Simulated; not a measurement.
## What moves the gap on the k mesh of LiF?

```xyz
2
Lattice="0.0000 2.1826 2.1826 2.1826 0.0000 2.1826 2.1826 2.1826 0.0000" Properties=species:S:1:pos:R:3 pbc="T T T"
Li    0.0000    0.0000    0.0000
F     1.0913    1.0913    1.0913
```

Atom numbers follow the list: Li1, F2.

The conventional cell has a = 4.365 Å, b = 4.365 Å, c = 4.365 Å, α = 90.00°, β = 90.00°, γ = 90.00°. Li (atom 1) has 4 F at 1.89 Å as nearest neighbours. F (atom 2) has 4 Li at 1.89 Å as nearest neighbours.

The cell was built from the zincblende type and relaxed in the same program, and has space group F-43m; it needn't be a known or the stable phase.

Theory: DFT, PBE, all-electron LAPW, scalar-relativistic.

Sampling and basis: a Γ-centred 16×16×16 k mesh, Fermi–Dirac smearing of 0.03 eV, basis error target 0.5 meV/atom, no spin polarisation.

Semilocal functionals give too small gaps.

In this reference run the gap on the k mesh is 7.64 eV. Each change below is made alone, on the same k mesh, with fractional coordinates held unless an atom is moved; x, y and z are the Cartesian axes.

Order the changes by the shift of the gap on the k mesh, most negative first.
A. functional r2scan
B. no relativity
C. functional pbesol
D. functional lda
E. volume scaled by 1.04
F. volume scaled by 1.02

D (-0.31 eV), E (-0.20 eV), C (-0.16 eV), F (-0.10 eV), B (+0.03 eV), A (+0.73 eV).

Run times: 7 timed runs behind this (inputs of 2 atoms) took 18 to 21 s of wall time each (median 19 s), on one thread (processor not recorded). Launch command of the longest: `dft run input.yaml --threads 1 --pin off --max-ram 2048MiB --backend cpu --events-out ev --progress --plain --runs-dir out`. The program was a development build.
